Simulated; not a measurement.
# MgV: convergence with k mesh

Input of the first run (k mesh 3 × 3 × 2); the others differ in this setting and in those tied to it:

input.yaml

```yaml
crystal:
  lattice:
    - [2.81924184, 0.0, 0.0]
    - [-1.40962092, 2.44153506, 0.0]
    - [0.0, 0.0, 4.55167177]
  atoms:
    - { symbol: Mg, position: [0.025417, 0.002457, 0.011423] }
    - { symbol: V, position: [0.000438, -0.021468, 0.461273], spin: 2.0 }
hamiltonian:
  xc: r2scan
  pseudopotentials: { kind: paw, level: accurate }
magnetization:
  spin_polarized: true
kpoints:
  mp_grid: { grid: [3, 3, 2] }
scf:
  occupations: { method: methfessel_paxton, width: 0.1 }
output:
  forces: true
  stress: true
  eigenvalues: true
```

Potentials or basis: built-in PAW earlier set.

Run with:

```console
$ dft run input.yaml --threads 2 --pin off --max-ram 5632MiB --backend cpu --events-out ev --progress --plain --runs-dir out
```

The cell isn't the ideal one: atoms moved at random, drawn with an rms of 0.05 Å.

The cell was built by a generator and needn't be a form met in nature.

Hardware: 2 threads of Arm Neoverse V1 (shared host).

The values tried are 3 × 3 × 2, 4 × 4 × 2, 5 × 5 × 3, 6 × 6 × 4, 8 × 8 × 4, 10 × 10 × 5, 12 × 12 × 7, 15 × 15 × 8, 18 × 18 × 10, loosest first. From which on does the energy stay within 1 meV/atom of the tightest run that finished?

From 12 × 12 × 7 on.

| k mesh | energy less the tightest run, at zero smearing (meV/atom) | pressure (GPa) | largest force (eV/Å) | absolute moment (μB) | SCF cycles | CPU time (s) | peak memory (GiB) |
| --- | --- | --- | --- | --- | --- | --- | --- |
| 3 × 3 × 2 | -39.76 | 16.98 | 4.808 | 1.82 | 16 | 29 | 0.49 |
| 4 × 4 × 2 | -23.48 | 17.31 | 4.607 | 1.77 | 14 | 34 | 0.52 |
| 5 × 5 × 3 | 2.02 | 17.29 | 4.728 | 1.69 | 23 | 150 | 0.69 |
| 6 × 6 × 4 | -1.67 | 18.22 | 4.732 | 1.93 | 13 | 73 | 0.67 |
| 8 × 8 × 4 | -0.94 | 17.05 | 4.816 | 1.58 | 33 | 570 | 1.3 |
| 10 × 10 × 5 | -1.25 | 17.93 | 4.774 | 1.81 | 14 | 230 | 1.1 |
| 12 × 12 × 7 | 0.28 | 17.71 | 4.781 | 1.73 | 15 | 470 | 1.8 |
| 15 × 15 × 8 | 0.00 | 17.91 | 4.773 | 1.80 | 16 | 950 | 2.9 |
| 18 × 18 × 10 | timed out after 170 s | - | - | - | - | - | - |

Not settled before the last step: the pressure (to 0.1 GPa), the largest force (to 0.005 eV/Å), the absolute moment (to 0.02 μB). Meshes of other sizes hit other points, so gaps and Fermi surfaces needn't settle smoothly. The tightest run that finished is the yardstick and may itself not be fully converged.

Caveat, for the tightest run too: the magnetic or orbital state may not be the lowest; the PAW data sets come from PBE, with cores solved anew for the run's functional, which leaves a small shift of forces and pressure.
